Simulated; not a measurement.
Computed with DFT PBE, scalar-relativistic, plane waves, PAW. Settings: cutoff 420 eV, Γ-centred meshes spaced at most about 0.3 Å⁻¹, and about 0.25 Å⁻¹ or finer for metals (2π included), Gaussian smearing. No spin polarisation.

Each guess is relaxed in cell and atoms at zero pressure, on a coarse mesh first where it starts far from rest and then on a converged one. The steps can't lower the symmetry of the start, but it can rise. Energies are static (0 K, no zero-point motion).

Two unrelaxed guesses for Ge₃Te₂Pt:

A.

Space group P4/mmm (No. 123). a = 3.663 Å, b = 3.663 Å, c = 12.246 Å, α = 90.00°, β = 90.00°, γ = 90.00°
```json
{"atom": "Ge", "site": "1a", "symmetry": "4/mmm", "x": "0.0000", "y": "0.0000", "z": "0.0000"}
{"atom": "Ge", "site": "2g", "symmetry": "4mm", "x": "0.0000", "y": "0.0000", "z": "0.7146"}
{"atom": "Te", "site": "2h", "symmetry": "4mm", "x": "0.5000", "y": "0.5000", "z": "0.8474"}
{"atom": "Pt", "site": "1d", "symmetry": "4/mmm", "x": "0.5000", "y": "0.5000", "z": "0.5000"}
```

B.

Space group P6/mmm (No. 191). a = 6.089 Å, b = 6.089 Å, c = 4.308 Å, α = 90.00°, β = 90.00°, γ = 120.00°
```
atom  site  symmetry       x       y       z
  Ge    3g       mmm  0.5000  0.0000  0.5000
  Te    2c      -6m2  0.3333  0.6667  0.0000
  Pt    1a     6/mmm  0.0000  0.0000  0.0000
```

Problem. Which guess leads to the lower structure, and by how much?

Solution. A ends lower, by 0.43 eV/atom. A: P4/mmm at 27.4 Å³/atom → P4/mmm at 22.9 Å³/atom; B: P6/mmm at 23.1 Å³/atom → P6/mmm at 24.1 Å³/atom. Counting Ge or Te atoms around Pt (for each partner element, those within 1.25 times its shortest distance or 1.15 times the sum of covalent radii, where it is the nearest in units of that sum or under 1.3), the end of A has Pt 8 and the end of B has Pt 6. End of A. Conventional cell: a = 3.179 Å, c = 13.580 Å. Ge on a site of symmetry 4/mmm has 4 Ge at 3.18 Å and 8 Te at 3.28 Å; around Te lie 4 Te at 3.18 Å, 4 Ge at 3.28 Å and 4 Ge at 3.63 Å; Pt has 8 Ge at 2.73 Å and 4 Pt at 3.18 Å; 1 more site not described. End of B. Conventional cell: a = 5.343 Å, c = 5.847 Å. Ge has 4 Ge at 2.67 Å and 4 Te at 3.31 Å; Te has 3 Te at 3.08 Å, 3 Pt at 3.08 Å and 6 Ge at 3.31 Å; Pt is surrounded by 6 Te at 3.08 Å.

Ends held by symmetry can be saddle points. Even the lowest of the cells shown lies +0.11 eV/atom against the elements. Weakly bound directions are ill-defined at this level, which has no dispersion term (P4/mmm, P6/mmm), and this can change margins and order among such cells. Spin–orbit coupling, which can matter for Pt and Te, is left out. Some types were kept out of the candidates beforehand, so the set may lack a known form.
